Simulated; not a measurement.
Input

```yaml
crystal:
  lattice:
    - [2.3818245248, 0.0, 0.0]
    - [-1.1909122624, 2.0627205458, 0.0]
    - [0.0, 0.0, 7.7532068485]
  atoms:
    - { symbol: Co, position: [1.0, 1.0, 1.0] }
    - { symbol: Co, position: [1.0, 1.0, 0.5] }
    - { symbol: Co, position: [0.3333333333, 0.6666666667, 0.25] }
    - { symbol: Co, position: [0.6666666667, 0.3333333333, 0.75] }
hamiltonian:
  xc: pbesol
  pseudopotentials:
    kind: paw
    paw:
      Co: "pseudopotentials/Co.paw"
basis:
  ecutwfc: 420
  fft_grid_basis: typed
kpoints:
  mp_grid: { grid: [17, 17, 5], shift: [0, 0, 0] }
magnetization:
  spin_polarized: false
scf:
  occupations: { method: fermi_dirac, width: 0.1 }
  lower_state_search: "off"
output:
  stress: true
```

and its output:

```
Warning: the record states the generating functional pbe (its physics header spells it `PBE`), which answers neither for hamiltonian.xc's functional nor for the pbesol family's — results may be inconsistent (PPs are generated against a specific XC)
Engine: dft, x86_64-unknown-linux-gnu
Pseudopotentials: kind: paw
Pseudopotential: Co, paw, valence charge 17, recommended cutoff 420 eV (normal) 
Functional definition: PBEsol
  exchange = pbesol_x
  correlation = pbesol_c
Crystal: 4 atoms, lattice volume = 38.092 Å³
Basis set: ecut = 420 eV, 721 PW (Γ)
Bands: 41, of which v1, the nominal top of the filled ones, is band 34 counted from 1 (33 counted from 0)
Symmetry: 24 space group operations
Space group: P63/mmc (ITA 194), of the structure as read, at distance tolerance 3.4e-5 Å
k-points: 99 of 1445
Non-local potential: Co, projectors of the file, l = 0: 3, l = 1: 2, l = 2: 3, l = 3: 1
PAW form: soft (Blöchl's): semilocal exchange-correlation on the pseudo side does not see the compensation charge
PAW frozen core: Co, regenerated for the run's functional, and the local potential with it (the file was generated under x = pbe(κ = 0.804, μ = 0.2195149727645171), c = pbe(β = 0.06672455060314922))
PAW one-centre angular grid: Co, 590 points (default); XC on 64 Gauss nodes
Initial density: superposition of atomic densities (neutral atoms: chi_scale 0, normalization atom), corrected by the library's trained network
Initial wavefunctions: pseudopotential atomic-orbital guess
Functional: x = pbesol(κ = 0.804, μ = 0.12345679012345678), c = pbesol(β = 0.046)
SCF iter   1: F=—  HF=-20371.438327 eV  |F-HF|=—  |Δ(HF+E_count)|=         —  Δρ=3.01e-2  dr2=1.95e-1  ethr=1.77e-3  ⟨swp⟩=5.3  Hψ=12236  notcnv=0  defer=8
SCF iter   2: F=—  HF=-20371.410436 eV  |F-HF|=—  |Δ(HF+E_count)|=   2.79e-2  Δρ=1.21e-2  dr2=3.93e-2  ethr=2.87e-4  ⟨swp⟩=2.3  Hψ=5713  notcnv=0  defer=12
SCF iter   3: F=—  HF=-20371.405668 eV  |F-HF|=—  |Δ(HF+E_count)|=   4.77e-3  Δρ=1.90e-3  dr2=1.20e-3  ethr=5.79e-5  ⟨swp⟩=1.7  Hψ=4940  notcnv=0  defer=12
SCF iter   4: F=—  HF=-20371.405562 eV  |F-HF|=—  |Δ(HF+E_count)|=   1.06e-4  Δρ=3.14e-4  dr2=1.71e-5  ethr=1.77e-6  ⟨swp⟩=2.1  Hψ=5557  notcnv=0  defer=12
SCF iter   5: F=—  HF=-20371.405578 eV  |F-HF|=—  |Δ(HF+E_count)|=   1.60e-5  Δρ=1.92e-4  dr2=4.02e-6  ethr=2.51e-8  ⟨swp⟩=2.3  Hψ=7029  notcnv=0  defer=12
SCF iter   6: F=—  HF=-20371.405577 eV  |F-HF|=—  |Δ(HF+E_count)|=   1.33e-6  Δρ=3.61e-5  dr2=1.87e-7  ethr=5.90e-9  ⟨swp⟩=1.6  Hψ=5038  notcnv=0  defer=12
SCF iter   7: F=-20371.405577 eV  HF=-20371.405577 eV  |F-HF|=1.19e-8  |Δ(HF+E_count)|=   4.68e-8  Δρ=8.06e-6  dr2=1.30e-8  ethr=1.47e-10  ⟨swp⟩=4.6  Hψ=15154  notcnv=0
SCF 1 converged in 7 iterations: F = -20371.405577 eV  dr2 = 1.30e-8
SCF converged after 7 iterations
Free energy (F): -20371.405577 eV
Harris-Foulkes:  -20371.405577 eV  (|F-HF|=1.19e-8)
Internal energy: -20371.122676 eV  (E = F + TS)
E sigma→0 (E₀):  -20371.264126 eV
Entropy (-TS):   -0.282901 eV (-70.725 meV/atom)
Fermi energy:    21.634608 eV
--- Per-component energies (eV) ---
  E_band       = -787.225917
  E_kinetic    = 1833.942388
  E_local      = -10566.889353  (includes V_loc(G=0)·N_el)
  E_nonlocal   = 1816.482485
  E_hartree    = 4451.198890
  E_xc         = -637.715681
  E_vxc        = -827.037248  (∫ρ·V_xc dr)
  E_paw        = -5927.865299  (= ΣΔE_a)
  E_vpaw       = -1946.125292  (= ΣTr[D̂ρ^β])
  E_aug_tail   = 0.000219  (compensation charges beyond the density's cutoff)
  E_ewald      = -11341.030001
  E_core_change = 0.753677  (= ΣΔE_core)
  E_smearing   = -0.282901  (= −TS)
  E_closure    = -0.000000  (closes the sum)
  Σ components = -20371.405577   (vs F -20371.405577, Δ=0.00e0)
--- Stress (GPa, compression-positive) ---
       12.763699       0.000000      -0.000000
        0.000000      12.763699      -0.000000
       -0.000000      -0.000000      12.898250
  P = ⅓ Tr σ = 12.8085 GPa (128.085 kbar)
```

Launched by

```sh
dft run input.yaml --threads 2 --pin off --max-ram 5120MiB --backend cpu --events-out ev --progress --plain --runs-dir out
```

On 2 threads of Intel(R) Xeon(R) Platinum 8375C CPU @ 2.90GHz (Ice Lake) (shared host) this took about 4.1 s of wall time and 7.7 s of CPU time.
